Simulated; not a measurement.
**YN: the band gap up the ladder of functionals**

One table from this session's results is given with a row withheld; the runs are named, their logs left out.

The runs shown are made with an electronic-structure code. PAW datasets, plane waves. No spin polarisation and no zero-point or thermal motion.

## The cell

The cell was relaxed beforehand with r2SCAN.

Space group Fm-3m (No. 225), cubic; conventional cell a = 4.896 Å, 14.67 Å³ an atom. Near Y stand 6 N at 2.45 Å; near N stand 6 Y at 2.45 Å.

As a file:

Space group Fm-3m (No. 225). a = 4.896 Å, b = 4.896 Å, c = 4.896 Å, α = 90.00°, β = 90.00°, γ = 90.00°
```csv
atom,site,symmetry,x,y,z
Y,4a,m-3m,0.0000,0.0000,0.0000
N,4b,m-3m,0.5000,0.0000,0.0000
```

The first run:

Contents of input.yaml:

```yaml
crystal:
  lattice:
    - [0.0, 2.4480481429, 2.4480481429]
    - [2.4480481429, 0.0, 2.4480481429]
    - [2.4480481429, 2.4480481429, 0.0]
  atoms:
    - { symbol: "Y", position: [0.0, 0.0, 0.0] }
    - { symbol: "N", position: [0.5, 0.5, 0.5] }
kpoints:
  mp_grid: { grid: [10, 10, 10] }
  band_path:
    path:
      - [[0.0, 0.0, 0.0], [0.5, 1.873261701519e-34, 0.5], [0.625, 0.25, 0.625]]
      - [[0.375, 0.375, 0.75], [0.0, 0.0, 0.0], [0.5, 0.5, 0.5], [0.5, 0.25, 0.75], [0.5, 1.873261701519e-34, 0.5]]
    npoints: 10
hamiltonian:
  xc: pbe
scf:
  occupations: { method: fermi_dirac, width: 0.02 }
  n_extra_bands: 4
output:
  forces: true
  stress: true
  eigenvalues: true
```

On the command line:

```
$ dft run input.yaml --threads 2 --pin off --max-ram 2211MiB --backend cpu --events-out ev --progress --plain --runs-dir out
```

Steps of the session up to this table: PBE bands along the symmetry lines; r2SCAN; HSE06 at the same geometry; Single point with PBE+SOC; Quasiparticle levels, G0W0@PBE; PBE0.

One table of the session follows, with a row left open; its other results are not shown here.

```
                    level  gap (eV)
                      PBE      0.20
                   r2SCAN      0.58
                    HSE06      1.09
                  PBE+SOC      0.18
G0W0@PBE (87 empty bands)      0.52
                     PBE0         ?
```

Estimate the missing values for PBE0.

As computed: gap (eV): 1.76. In the column «gap (eV)» it is the highest.

Meshes: PBE 10×10×10, r2SCAN 10×10×10, HSE06 6×6×6, PBE+SOC 10×10×10, PBE0 6×6×6

In words: PBE+SOC gives the least gap, 0.18 eV, and PBE0 the largest, 1.76 eV. PBE reaches 38 % of the G0W0@PBE value, and r2SCAN 111 %. PBE0 lies 0.66 eV above HSE06, which differs from it by screening the long-range exchange. G0W0 values are finite-basis, finite-mesh values.

Limits of these values: Warnings in the runs' records: stress exchange threshold loose, stress scf threshold loose.

Timing: 6 timed runs behind this (inputs of 2 atoms) took 0.74 to 21 s of wall time each (median 8.7 s), on 2 threads of Arm Neoverse V2. Among them: PBE band structure, 0.74 s; r2SCAN single point, 1.6 s; HSE06 single point, 20 s; PBE0 single point, 21 s. The times give a sense of scale, and aren't a controlled comparison. The hosts were shared, and the program was a development build.
